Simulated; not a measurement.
The calculation used an electronic-structure code, DFT PBE, scalar-relativistic, plane waves, PAW. Each cell gets a short relaxation within its symmetry: 420 eV, a coarse mesh through Γ, smearing of 0.2 eV, at most 16 steps to 0.08 eV/Å and 0.8 GPa. No spin polarisation. Energies are free energies per atom, good to about 0.1 eV/atom between metallic cells, end volumes are rough, and groups of ends are read at 0.1 Å.

Two unrelaxed guesses for ZrNbTe3:

A.

Space group P6_3/mmc (No. 194). a = 5.683 Å, b = 5.683 Å, c = 9.580 Å, α = 90.00°, β = 90.00°, γ = 120.00°
```json
{"atom": "Zr", "site": "2c", "symmetry": "-6m2", "x": "0.3333", "y": "0.6667", "z": "0.2500"}
{"atom": "Nb", "site": "2a", "symmetry": "-3m.", "x": "0.0000", "y": "0.0000", "z": "0.0000"}
{"atom": "Te", "site": "6h", "symmetry": "mm2", "x": "0.8324", "y": "0.6649", "z": "0.2500"}
```

B.

Space group Cmcm (No. 63). a = 3.950 Å, b = 13.600 Å, c = 9.700 Å, α = 90.00°, β = 90.00°, γ = 90.00°
```json
{"atom": "Zr", "site": "4c", "symmetry": "m2m", "x": "0.0000", "y": "0.2530", "z": "0.2500"}
{"atom": "Nb", "site": "4a", "symmetry": "2/m..", "x": "0.0000", "y": "0.0000", "z": "0.5000"}
{"atom": "Te", "site": "4c", "symmetry": "m2m", "x": "0.0000", "y": "0.0770", "z": "0.7500"}
{"atom": "Te", "site": "8f", "symmetry": "m..", "x": "0.5000", "y": "0.1360", "z": "0.0630"}
```

Question: Does the order of the two change on relaxation?

Answer: As given, B is lower by 1.14 eV/atom. Relaxed, B is lower by 0.74 eV/atom, so the order holds. A goes from P6_3/mmc at 26.8 Å³/atom to P6_3/mmc at 29.2 Å³/atom and gains 0.55 eV/atom. B goes from Cmcm at 26.1 Å³/atom to Cmcm at 25.9 Å³/atom and gains 0.14 eV/atom. The closest pair in A goes from Te–Te at 2.83 Å to Nb–Te at 2.80 Å. The closest pair in B goes from Nb–Te at 2.64 Å to Nb–Te at 2.82 Å. At the end: counting Te atoms around Nb and Zr (those within 1.25 times the shortest such distance or 1.15 times the sum of covalent radii, 1.27 where that leaves under three; a plus sign parts nearer from farther groups), A has Zr 6, Nb 6 and B has Zr 6+2, Nb 6. The lowest end among all the guesses of this search lies 0.25 eV/atom under the better of the two.

Spin–orbit coupling, which can matter for Te, is left out.

Of two of the runs behind this (PBE cell relaxation; inputs of 10 atoms), the shorter needed 29 s of wall time and the longer 60 s, on one thread of Intel Xeon 6975P-C (Granite Rapids). Launch command: `dft run input.yaml --threads 1 --pin off --max-ram 2560MiB --backend cpu --events-out ev --progress --plain --runs-dir out`. The hosts were shared, and the program was a development build.
